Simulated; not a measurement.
Theory: DFT PBE, scalar-relativistic, plane waves, PAW. Settings: cutoff 420 eV, Γ-centred meshes spaced at most about 0.3 Å⁻¹, and about 0.25 Å⁻¹ or finer for metals (2π included), Gaussian smearing. No spin polarisation.

All energies are static (0 K, no zero-point motion).

Question: Order these relaxed structures of IrC3 by energy, lowest first, with the energy over the lowest of them.
1.

```xyz
4
Lattice="-1.7564 1.7564 2.8345 1.7564 -1.7564 2.8345 1.7564 1.7564 -2.8345" Properties=species:S:1:pos:R:3 pbc="T T T"
Ir    0.0000    0.0000    0.0000
C     0.0000    0.0000    2.8345
C     1.7564    0.0000    1.4172
C     0.0000    1.7564    1.4172
```

2.

```xyz
4
Lattice="-2.0745 2.0745 2.0745 2.0745 -2.0745 2.0745 2.0745 2.0745 -2.0745" Properties=species:S:1:pos:R:3 pbc="T T T"
Ir    0.0000    0.0000    0.0000
C     2.0745    0.0000    0.0000
C     0.0000    2.0745    0.0000
C     0.0000    0.0000    2.0745
```

3.

```xyz
8
Lattice="4.0944 0.0000 0.0000 0.0000 4.0944 0.0000 0.0000 0.0000 4.0944" Properties=species:S:1:pos:R:3 pbc="T T T"
Ir    0.0000    0.0000    0.0000
Ir    2.0472    2.0472    2.0472
C     0.0000    2.0472    1.0236
C     0.0000    2.0472    3.0708
C     1.0236    0.0000    2.0472
C     3.0708    0.0000    2.0472
C     2.0472    3.0708    0.0000
C     2.0472    1.0236    0.0000
```

Answer: 2 (0 meV/atom), 3 (373 meV/atom), 1 (646 meV/atom). Forms: cell 2 Im-3m; cell 3 A15 type, Pm-3n; cell 1 I4/mmm. Counting C atoms around Ir (those within 1.25 times the shortest such distance or 1.15 times the sum of covalent radii; a plus sign parts nearer from farther groups): cell 2 has Ir 6; cell 3 has Ir 12; cell 1 has Ir 8+4. All come from invented guesses. Even the lowest of the cells shown lies +2.29 eV/atom against the elements.

Spin–orbit coupling, which can matter for Ir, is left out. Cells relaxed within their symmetry can be saddle points. Some types were kept out of the candidates beforehand, so the set may lack a known form.
